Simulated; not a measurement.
**zincblende-structured BiRh**

Level of theory: DFT, r²SCAN, scalar-relativistic, no spin polarisation; plane waves to 500 eV with PAW datasets, Γ-centred 10×10×10 mesh, 0.05 eV Gaussian smearing. The datasets are the program's generated set soft_2.

```
CELL_PARAMETERS angstrom
0.00000 3.02279 3.02279
3.02279 0.00000 3.02279
3.02279 3.02279 0.00000
ATOMIC_POSITIONS crystal
Rh 0.00000 0.00000 0.00000
Bi 0.25000 0.25000 0.25000
```

The start was a prototype's sites filled with these elements. The Crystallography Open Database lists the compound in space group P63/mmc, so this is a trial structure.

Cell and atoms are those of this level's equilibrium.

The cell has space group F-43m (read at 0.01 Å). In it the stress is 0.01, 0.01, 0.01, 0.00, 0.00, 0.00 GPa and the largest force component 0.000 eV/Å. Each change below starts from this cell, without further relaxation. Stress is in GPa, positive in compression, in the order xx, yy, zz, yz, xz, xy; energies are counted from the cell above and are free energies with the smearing's entropy, which match forces and stress in a metal.

Problem. What happens when atom 1 (Rh) is moved by 0.02 Å along x?

Solution. The energy changes by 1.8 meV per cell, and the force on it along the shift is -0.178 eV/Å (−F/u = 8.90 eV/Å²). Stress: 0.01, 0.04, 0.04, 0.76, 0.00, 0.00.
```
atom  Fx (eV/Å)     Fy     Fz
 Rh1     -0.178  0.000  0.000
 Bi2      0.178  0.000  0.000
```
In a harmonic crystal the energy would rise by −½F·u = ½ × 8.90 × 0.02² eV = 1.8 meV, which matches.

Problem. What stress follows from an engineering strain of -2 % in xy, atoms carried along?

Solution. 0.04, 0.04, 0.11, 0.00, 0.00, 0.61 GPa; the energy changes by 1.8 meV per cell.
| atom | Fx (eV/Å) | Fy | Fz |
| --- | --- | --- | --- |
| Rh1 | 0.000 | 0.000 | -0.266 |
| Bi2 | 0.000 | 0.000 | 0.266 |
The change of the stress over the strain gives a clamped-atom stiffness of about 30 GPa for this component.
In a harmonic crystal the energy would rise by V(½Cε² − σ₀ε), with σ₀ the stress of the unstrained cell, = 2.1 meV, close to the run's value; the rest is anharmonic or numerical.

Problem. All atoms and the cell are disturbed at random:
```
CELL_PARAMETERS angstrom
0.01198 3.02519 3.03473
3.07218 -0.00841 3.05512
3.08803 3.06144 -0.02426
ATOMIC_POSITIONS crystal
Rh 0.01622 0.00011 0.98952
Bi 0.23378 0.24989 0.26048
```
Give the energy change, the stress and the forces.

Solution. 56.9 meV per cell; stress -2.39, -2.25, -2.69, -1.33, 0.88, 2.66 GPa.
| atom | Fx (eV/Å) | Fy | Fz |
| --- | --- | --- | --- |
| Rh1 | 0.291 | -0.183 | -0.671 |
| Bi2 | -0.291 | 0.183 | 0.671 |

No spin–orbit coupling, a notable omission for heavy elements.

Timing: 4 timed runs behind this (r2SCAN single point; inputs of 2 atoms) took 26 to 69 s of wall time each, on 2 threads of Arm Neoverse V1. Launch command: `dft run input.yaml --threads 2 --pin off --max-ram 2662MiB --backend cpu --events-out ev --progress --plain --runs-dir out`. The hosts were shared with other jobs. The program was a development build.
